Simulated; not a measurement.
Method: DFT PBE, scalar-relativistic, plane waves, PAW. All cells share a 420 eV cutoff and Γ-centred k meshes spaced about 0.3 Å⁻¹ or finer (0.25 for metals, 2π included). No spin polarisation in the final relaxations.

These are static total energies at zero pressure. All come from trial cells, and lower structures may exist.

Question: These unrelaxed guesses for ZrPd2Se5 are each relaxed within their symmetry. Order them by the energy at which they end, lowest first.
A.

```
Zr Pd Se
1.0
     1.76000   -6.46500    0.00000
     1.76000    6.46500    0.00000
     0.00000    0.00000   15.76000
Zr Pd Se
2 4 10
Direct
  0.29890 0.70110 0.75000
  0.70110 0.29890 0.25000
  0.77870 0.22130 0.61040
  0.77870 0.22130 0.88960
  0.22130 0.77870 0.11040
  0.22130 0.77870 0.38960
  0.41960 0.58040 0.63800
  0.41960 0.58040 0.86200
  0.67290 0.32710 0.75000
  0.14560 0.85440 0.54910
  0.14560 0.85440 0.95090
  0.58040 0.41960 0.13800
  0.58040 0.41960 0.36200
  0.32710 0.67290 0.25000
  0.85440 0.14560 0.04910
  0.85440 0.14560 0.45090
```

B.

```
Zr Pd Se
1.0
     2.33500   -6.13500    0.00000
     2.33500    6.13500    0.00000
     0.00000    0.00000   12.50000
Zr Pd Se
2 4 10
Direct
  0.19000 0.81000 0.25000
  0.81000 0.19000 0.75000
  0.86500 0.13500 0.43500
  0.86500 0.13500 0.06500
  0.13500 0.86500 0.56500
  0.13500 0.86500 0.93500
  0.04800 0.95200 0.38500
  0.31200 0.68800 0.43000
  0.04800 0.95200 0.11500
  0.31200 0.68800 0.07000
  0.95200 0.04800 0.61500
  0.68800 0.31200 0.57000
  0.95200 0.04800 0.88500
  0.68800 0.31200 0.93000
  0.23500 0.76500 0.75000
  0.76500 0.23500 0.25000
```

C.

```
Zr Pd Se
1.0
     4.41000    0.00000    0.00000
     0.00000   13.83000    0.00000
     0.00000    0.00000    5.87000
Zr Pd Se
2 4 10
Direct
  0.00000 0.50000 0.14080
  0.50000 0.00000 0.85920
  0.50000 0.34790 0.39220
  0.50000 0.65210 0.39220
  0.00000 0.15210 0.60780
  0.00000 0.84790 0.60780
  0.50000 0.36450 0.05800
  0.50000 0.63550 0.05800
  0.50000 0.50000 0.51980
  0.00000 0.67700 0.51230
  0.00000 0.32300 0.51230
  0.00000 0.13550 0.94200
  0.00000 0.86450 0.94200
  0.00000 0.00000 0.48020
  0.50000 0.17700 0.48770
  0.50000 0.82300 0.48770
```

D.

```
Zr Pd Se
1.0
     3.75000    0.00000    0.00000
    -1.87500    3.24760    0.00000
     0.00000    0.00000   14.70000
Zr Pd Se
1 2 5
Direct
  0.00000 0.00000 0.00000
  0.33333 0.66667 0.40000
  0.66667 0.33333 0.60000
  0.66667 0.33333 0.30500
  0.33333 0.66667 0.69500
  0.00000 0.00000 0.50000
  0.33333 0.66667 0.10800
  0.66667 0.33333 0.89200
```

Answer: D (ends in P-3m1, 0 meV/atom), C (ends in Pmmn, 23 meV/atom), A (ends in Cmcm, 55 meV/atom), B (ends in Cmcm, 85 meV/atom).

Weakly bound directions are ill-defined at this level, which has no dispersion term (P-3m1, Pmmn, Cmcm at 24.2 Å³/atom), and this can change margins and order among such cells. Cells relaxed within their symmetry can be saddle points. Some structure types and database cells were kept out of the candidates from the start, so a known form may be missing.

Run times: 6 of the runs behind this (PBE cell relaxation; inputs of 8 to 16 atoms) needed 12 s to 8 min of wall time each (median 1.7 min), on one thread of Intel Xeon 6975P-C (Granite Rapids). Launch command: `dft run input.yaml --threads 1 --pin off --max-ram 2560MiB --backend cpu --events-out ev --progress --plain --runs-dir out`. The hosts were shared with other jobs. The program was a development build.
